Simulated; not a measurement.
Method: DFT PBE, scalar-relativistic, plane waves, PAW. Settings: cutoff 420 eV, Γ-centred meshes spaced at most about 0.3 Å⁻¹, and about 0.25 Å⁻¹ or finer for metals (2π included), Gaussian smearing. No spin polarisation.

These are static total energies at zero pressure.

Question: Which of these relaxed structures of SnGe2 is the lowest in energy?
A.

```
Sn Ge
1.0
     4.29271    0.00000    0.00000
    -2.14636    3.71760    0.00000
     0.00000    0.00000   10.54839
Sn Ge
2 4
Direct
  0.66667 0.33333 0.20805
  0.33333 0.66667 0.79195
  0.33333 0.66667 0.53640
  0.00000 0.00000 0.88210
  0.66667 0.33333 0.46360
  0.00000 0.00000 0.11790
```

B.

```
Sn Ge
1.0
     4.93903    0.00000    0.00000
    -2.46952    4.27733    0.00000
     0.00000    0.00000    3.14590
Sn Ge
1 2
Direct
  0.00000 0.00000 0.00000
  0.33333 0.66667 0.50000
  0.66667 0.33333 0.50000
```

C.

```
Sn Ge
1.0
     3.97519    0.00000    0.00000
    -1.98760    3.44262    0.00000
     0.00000    0.00000    5.07025
Sn Ge
1 2
Direct
  0.00000 0.00000 0.00000
  0.33333 0.66667 0.37976
  0.66667 0.33333 0.62024
```

Answer: A. The next of these, C, lies 110 meV/atom higher. Forms: A P-3m1; C P-3m1; B P6/mmm. Counting Ge atoms around Sn (those within 1.25 times the shortest such distance or 1.15 times the sum of covalent radii, 1.27 where that leaves under three; the shortest distance is added where it exceeds 1.18 times the sum of covalent radii): A has Sn 4; C has Sn 6; B has Sn 12 from 3.3 Å. All come from invented guesses. The lowest form computed isn't among them: it has Sn and Ge ordered on diamond sites, space group P-3m1 (No. 164), 28.0 Å³/atom and lies 8 meV/atom below the best shown. Even the lowest of the cells shown lies +0.05 eV/atom against the elements.

Cells relaxed within their symmetry can be saddle points. Some types were kept out of the candidates beforehand, so the set may lack a known form.
